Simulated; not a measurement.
Input

```yaml
crystal:
  lattice:
    - [-3.1609076447, 3.0585834192, 1.5835363596]
    - [3.0585834192, -3.1609076447, 1.5835363596]
    - [3.0597429704, 3.0597429704, -1.7709433661]
  atoms:
    - { symbol: Cd, position: [0.996786126, 0.003213874, 1.0] }
    - { symbol: Cd, position: [0.753213874, 0.246786126, 0.5] }
hamiltonian:
  xc: blyp
  pseudopotentials:
    kind: paw
    paw:
      Cd: "pseudopotentials/Cd.paw"
basis:
  ecutwfc: 420
  fft_grid_basis: typed
kpoints:
  mp_grid: { grid: [19, 19, 12], shift: [0, 0, 0] }
magnetization:
  spin_polarized: false
scf:
  occupations: { method: fermi_dirac, width: 0.1 }
```

and its output:

```
Engine: dft, aarch64-unknown-linux-gnu
Pseudopotentials: kind: paw
Pseudopotential: Cd, paw, valence charge 20, recommended cutoff 420 eV (normal) 
Functional definition: BLYP
  parameter beta = 0.0042
  parameter a = 0.04918
  parameter b = 0.132
  parameter c = 0.2533
  parameter d = 0.349
  exchange = b88_x(beta = beta)
  correlation = lyp_c(a = a, b = b, c = c, d = d)
Crystal: 2 atoms, lattice volume = 59.142 Å³
Basis set: ecut = 420 eV, 1167 PW (Γ), exchange–correlation on 64×64×64 points (8 copies of the dense FFT grid, shifted against one another)
Bands: 24, of which v1, the nominal top of the filled ones, is band 20 counted from 1 (19 counted from 0)
Symmetry: 4 space group operations
Space group: C2/c (ITA 15), of the structure as read, at distance tolerance 3.9e-5 Å
k-points: 1150 of 4332
Non-local potential: Cd, projectors of the file, l = 0: 3, l = 1: 2, l = 2: 2, l = 3: 1
PAW form: soft (Blöchl's): semilocal exchange-correlation on the pseudo side does not see the compensation charge
PAW frozen core: Cd, regenerated for the run's functional, and the local potential with it (the file was generated under x = pbe(κ = 0.804, μ = 0.2195149727645171), c = pbe(β = 0.06672455060314922))
PAW one-centre angular grid: Cd, 590 points (default); XC on 64 Gauss nodes
Initial density: superposition of atomic densities (neutral atoms: chi_scale 0, normalization atom), corrected by the library's trained network
Initial wavefunctions: pseudopotential atomic-orbital guess
Functional: x = b88, c = lyp
SCF iter   1: F=—  HF=-16540.150722 eV  |F-HF|=—  |Δ(HF+E_count)|=         —  Δρ=5.06e-3  dr2=1.17e-2  ethr=1.77e-3  ⟨swp⟩=5.3  Hψ=106872  notcnv=0
SCF iter   2: F=—  HF=-16540.151427 eV  |F-HF|=—  |Δ(HF+E_count)|=   7.05e-4  Δρ=3.03e-3  dr2=6.04e-3  ethr=2.93e-5  ⟨swp⟩=1.5  Hψ=37711  notcnv=0
SCF iter   3: F=—  HF=-16540.152220 eV  |F-HF|=—  |Δ(HF+E_count)|=   7.93e-4  Δρ=1.11e-3  dr2=9.68e-4  ethr=1.51e-5  ⟨swp⟩=1.1  Hψ=27762  notcnv=0
SCF iter   4: F=—  HF=-16540.152503 eV  |F-HF|=—  |Δ(HF+E_count)|=   2.83e-4  Δρ=2.78e-4  dr2=2.72e-5  ethr=2.42e-6  ⟨swp⟩=2.9  Hψ=42088  notcnv=0
SCF iter   5: F=—  HF=-16540.152557 eV  |F-HF|=—  |Δ(HF+E_count)|=   5.41e-5  Δρ=6.47e-5  dr2=2.93e-6  ethr=6.80e-8  ⟨swp⟩=2.2  Hψ=40264  notcnv=0
SCF iter   6: F=—  HF=-16540.152562 eV  |F-HF|=—  |Δ(HF+E_count)|=   4.69e-6  Δρ=1.90e-5  dr2=2.90e-7  ethr=7.31e-9  ⟨swp⟩=2.0  Hψ=37494  notcnv=0
SCF iter   7: F=-16540.152562 eV  HF=-16540.152562 eV  |F-HF|=1.95e-8  |Δ(HF+E_count)|=   2.02e-7  Δρ=6.05e-6  dr2=2.69e-8  ethr=2.50e-10  ⟨swp⟩=2.7  Hψ=56605  notcnv=0
SCF 1 converged in 7 iterations: F = -16540.152562 eV  dr2 = 2.69e-8
SCF converged after 7 iterations
Free energy (F): -16540.152562 eV
Harris-Foulkes:  -16540.152562 eV  (|F-HF|=1.95e-8)
Internal energy: -16540.126509 eV  (E = F + TS)
E sigma→0 (E₀):  -16540.139535 eV
Entropy (-TS):   -0.026053 eV (-13.027 meV/atom)
Fermi energy:    9.944580 eV
--- Per-component energies (eV) ---
  E_band       = -958.703332
  E_kinetic    = 1010.345965
  E_local      = -6956.466474  (includes V_loc(G=0)·N_el)
  E_nonlocal   = 57.864332
  E_hartree    = 3218.371386
  E_xc         = -349.402134
  E_vxc        = -436.539923  (∫ρ·V_xc dr)
  E_paw        = -8199.663241  (= ΣΔE_a)
  E_vpaw       = -1070.654235  (= ΣTr[D̂ρ^β])
  E_aug_tail   = 0.000024  (compensation charges beyond the density's cutoff)
  E_ewald      = -5321.337365
  E_core_change = 0.160998  (= ΣΔE_core)
  E_smearing   = -0.026053  (= −TS)
  E_closure    = -0.000000  (closes the sum)
  Σ components = -16540.152562   (vs F -16540.152562, Δ=0.00e0)
```

Run time: the run behind this (2 atoms in its input) took 21 s of wall time on 2 threads of Arm Neoverse V2. The host was shared, so the time is rough. The program was a development build.
